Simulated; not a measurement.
Theory: DFT PBE, scalar-relativistic, plane waves, PAW. All cells share a 420 eV cutoff and Γ-centred k meshes spaced at most about 0.3 Å⁻¹ (about 0.25 or finer for metals, 2π included). No spin polarisation.

All energies are static (0 K, no zero-point motion).

Compare these two cells of Hf₃Si₂O, each relaxed at this level.

A.

```
CELL_PARAMETERS angstrom
2.97123 1.71544 3.16913
-2.97123 1.71544 3.16913
0.00000 -3.43088 3.16913
ATOMIC_POSITIONS crystal
Hf 0.50000 0.00000 0.00000
Hf 0.00000 0.50000 0.00000
Hf 0.00000 0.00000 0.50000
Si 0.61737 0.61737 0.61737
Si 0.38263 0.38263 0.38263
O 0.00000 0.00000 0.00000
```

B.

```
CELL_PARAMETERS angstrom
3.40684 -4.62948 0.00000
3.40684 4.62948 0.00000
0.00000 0.00000 4.03101
ATOMIC_POSITIONS crystal
Hf 0.29526 0.70474 0.00000
Hf 0.70474 0.29526 0.00000
Hf 0.00000 0.00000 0.50000
Si 0.00000 0.50000 0.50000
Si 0.50000 0.00000 0.50000
O 0.50000 0.50000 0.00000
```

Problem. Which would you expect to be lower, and how large is the difference?

Solution. A is lower, by 120 meV/atom. A has space group R-3m (No. 166), 16.2 Å³/atom and no gap on its mesh; B has space group Cmmm (No. 65), 21.2 Å³/atom and no gap. Counting Hf or Si atoms around O (for each partner element, those within 1.25 times its shortest distance or 1.15 times the sum of covalent radii, where it is the nearest in units of that sum or under 1.3), A has O 6 and B has O 2. A holds Si–Si pairs (shortest 2.23 Å); in B the shortest Si–Si distance is 3.41 Å. The denser one is the lower, and pressure would at first widen the difference. In A, Hf is surrounded by 2 O at 2.34 Å, 2 Si at 2.68 Å and 4 Hf at 2.97 Å; Si has 1 Si at 2.23 Å and 3 Hf at 2.68 Å; O has 6 Hf at 2.34 Å. In B, Hf on a site of symmetry m2m has 1 O at 1.90 Å and 4 Si at 2.67 Å; around Si lie 4 Hf at 2.67 Å and 2 Hf at 2.87 Å; O is surrounded by 2 Hf at 1.90 Å; 1 more site not described. Both come from invented guesses. The lowest form computed isn't among them: it has space group P-3m1 (No. 164), 16.8 Å³/atom and lies 104 meV/atom below the best shown.

These runs have no spin–orbit coupling, which can matter for Hf. Cells relaxed within their symmetry can be saddle points. Some types were kept out of the candidates beforehand, so the set may lack a known form.
